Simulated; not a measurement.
BaO built on the wurtzite prototype (it has left that coordination) (r2SCAN geometry), in the program:

```cif
data_structure
_symmetry_space_group_name_H-M 'P6_3/mmc'
_symmetry_Int_Tables_number 194
_cell_length_a 4.5385
_cell_length_b 4.5385
_cell_length_c 5.5773
_cell_angle_alpha 90.000
_cell_angle_beta 90.000
_cell_angle_gamma 120.000
_cell_volume 99.49
loop_
_atom_site_label
_atom_site_type_symbol
_atom_site_symmetry_multiplicity
_atom_site_Wyckoff_symbol
_atom_site_fract_x
_atom_site_fract_y
_atom_site_fract_z
_atom_site_occupancy
Ba1 Ba 2 d 0.33333 0.66667 0.75000 1
O1 O 2 c 0.33333 0.66667 0.25000 1
```

G0W0@PBE with 374 empty bands, a screening cutoff of 140 eV and a 6×6×2 mesh (PAW, contour deformation) gives 3.175 eV over the mesh points, from a PBE gap of 2.255 eV; it sums over 390 bands with 377 plane waves in the screening and a wave cutoff of 420 eV. The G0W0 figures hold for the stated bands, cutoff and mesh and aren't extrapolated. No spin polarisation. The prototype was imposed, so other structures may be more stable.

Question: Estimate the gap with empty bands 687, screening cutoff 210 eV.

Answer: 3.312 eV (+0.137 eV), from a Kohn-Sham gap of 2.255 eV.

Question: Estimate the gap with starting point HSE06.

Answer: 3.754 eV (+0.579 eV), from a Kohn-Sham gap of 3.462 eV.

Question: Estimate the gap with empty bands 161, screening cutoff 80 eV.

Answer: 2.953 eV (-0.222 eV), from a Kohn-Sham gap of 2.255 eV.

Spin-orbit coupling is left out.

Cost: 4 timed runs behind this (inputs of 4 atoms) took 81 s to 30 min of wall time each, on 2 threads of Arm Neoverse V2. Launch command: `dft run input.yaml --threads 2 --pin off --max-ram 3686MiB --backend cpu --events-out ev --progress --plain --runs-dir out`. The hosts were shared, and the program was a development build.
